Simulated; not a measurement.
**Equation of state of potassium, diamond**

Theory: DFT, revPBE, plane waves (420 eV) with PAW, scalar-relativistic. (PAW data from PBE, frozen cores regenerated.)

The cell is scaled uniformly from the relaxed one, with fractional coordinates and shape fixed. Energies are extrapolated to zero smearing, pressures are those at the given smearing. Magnetic state: spin not included.

```json
{"V (Å³/atom)": "107.521", "E − E₀ (meV/atom)": "7.4", "P (GPa)": "0.17"}
{"V (Å³/atom)": "112.408", "E − E₀ (meV/atom)": "3.2", "P (GPa)": "0.10"}
{"V (Å³/atom)": "117.296", "E − E₀ (meV/atom)": "0.9", "P (GPa)": "0.05"}
{"V (Å³/atom)": "122.183", "E − E₀ (meV/atom)": "0.0", "P (GPa)": "0.01"}
{"V (Å³/atom)": "127.070", "E − E₀ (meV/atom)": "0.4", "P (GPa)": "-0.03"}
{"V (Å³/atom)": "131.958", "E − E₀ (meV/atom)": "1.9", "P (GPa)": "-0.06"}
{"V (Å³/atom)": "136.845", "E − E₀ (meV/atom)": "4.3", "P (GPa)": "-0.09"}
```

Q: Fit a third-order Birch-Murnaghan equation.

A: V₀ = 122.83 Å³/atom, B₀ = 1.0 GPa, B₀′ = 3.5.

Cost: 7 timed runs behind this (revPBE equation of state; inputs of 2 atoms) needed 1.1 to 1.5 s of wall time each (median 1.4 s), on 2 threads of Intel Xeon Platinum 8488C (Sapphire Rapids). The hosts were shared, so the times are rough. The program was a development build.
